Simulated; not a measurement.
**GdNi3 (AuCu3 type): equation of state**

An exercise on one series of results from a longer session: the logs are not shown, and one member is left open.

Computed with an electronic-structure code (DFT PBE, scalar-relativistic, plane waves, PAW, unless a step's input says otherwise).

4 further runs of the same task are left out: 4 that didn't finish.

## The starting structure

It takes space group Pm-3m (No. 221, cubic). Conventional cell: a = 3.878 Å, b = 3.878 Å, c = 3.878 Å, α = 90.00°, β = 90.00°, γ = 90.00°. Around Gd (site symmetry m-3m) lie 12 Ni at 2.74 Å. Ni (site symmetry 4/mmm) has 4 Gd at 2.74 Å and 8 Ni at 2.74 Å as nearest neighbours.

As a file:

```cif
data_structure
_symmetry_space_group_name_H-M 'P 1'
_symmetry_Int_Tables_number 1
_cell_length_a 3.8775
_cell_length_b 3.8775
_cell_length_c 3.8775
_cell_angle_alpha 90.000
_cell_angle_beta 90.000
_cell_angle_gamma 90.000
_cell_volume 58.30
loop_
_atom_site_label
_atom_site_type_symbol
_atom_site_fract_x
_atom_site_fract_y
_atom_site_fract_z
_atom_site_occupancy
Gd1 Gd 0.00000 0.00000 0.00000 1
Ni1 Ni 0.00000 0.50000 0.50000 1
Ni2 Ni 0.50000 0.50000 0.00000 1
Ni3 Ni 0.50000 0.00000 0.50000 1
```

An earlier run at PBE left this cell at 14.575 Å³/atom and 0.01 GPa (8×8×8 mesh).

Volume factors to run: 0.980, 1.020, 0.960, 1.040, 1.070, 1.100, 0.945.

Set-up of the first run:

The input, input.yaml:

```yaml
crystal:
  lattice:
    - [3.8514894081, 0.0, 0.0]
    - [0.0, 3.8514894081, 0.0]
    - [0.0, 0.0, 3.8514894081]
  atoms:
    - { symbol: Gd, position: [0.0, 0.0, 0.0], spin: 7.56 }
    - { symbol: Ni, position: [0.0, 0.5, 0.5], spin: 0.14 }
    - { symbol: Ni, position: [0.5, 0.5, 0.0], spin: 0.14 }
    - { symbol: Ni, position: [0.5, 0.0, 0.5], spin: 0.14 }
basis:
  ecutwfc: 420
  ecutrho_ratio: 4
kpoints:
  mp_grid: { grid: [8, 8, 8] }
hamiltonian:
  xc: pbe
scf:
  occupations: { method: gaussian, width: 0.05 }
output:
  forces: true
  stress: true
  eigenvalues: true
  populations: true
magnetization:
  spin_polarized: true
```

Run with:

```bash
$ dft run input.yaml --threads 2 --pin off --max-ram 2662MiB --backend cpu --events-out ev --progress --plain --runs-dir out
```

Steps of the session up to this table: Volume × 0.980; Scaling the volume by 1.020; Scaling the volume by 0.960; At 1.040 of the relaxed volume; Volume × 1.070; Scaling the volume by 1.100; Volume × 0.945.

One table of the session follows, with a row left open; its other results are not shown here.

It belongs to the step «Energy and pressure against volume». 

| volume (Å³/atom) | energy (meV/atom) | pressure (GPa) | moment of atom 1 (μB) |
| --- | --- | --- | --- |
| 13.773 | 17.90 | 7.47 | 6.85 |
| 13.992 | 9.23 | 5.22 | 6.86 |
| 14.283 | ? | ? | ? |
| 14.575 | 0.00 | 0.01 | 6.87 |
| 14.866 | 2.03 | -2.21 | 6.88 |
| 15.158 | 7.88 | -4.20 | 6.88 |
| 15.595 | 23.02 | -6.81 | 6.89 |
| 16.032 | 44.73 | -9.03 | 6.90 |

Q: Estimate the row for volume (Å³/atom) = 14.283 from the others.

Worked estimate for «energy (meV/atom)». A straight line through the neighbours (13.992, 9.23) and (14.575, 0.00) gives 9.23 + (0.00 − 9.23) × (14.283 − 13.992) / (14.575 − 13.992) = 4.62; a parabola fitted to 4 rows on both sides gives 2.30.

As computed: energy (meV/atom): 2.24; pressure (GPa): 2.48; moment of atom 1 (μB): 6.87. In «energy (meV/atom)» the line misses by +2.38 and the parabola by +0.06.

Caveats from the session: Warnings in the runs' records: stability check not made.

Run times: 8 of the runs behind this (inputs of 4 atoms) needed 13 to 37 s of wall time each (median 14 s), on 2 threads of Arm Neoverse V2. The hosts were shared with other jobs. The program was a development build.
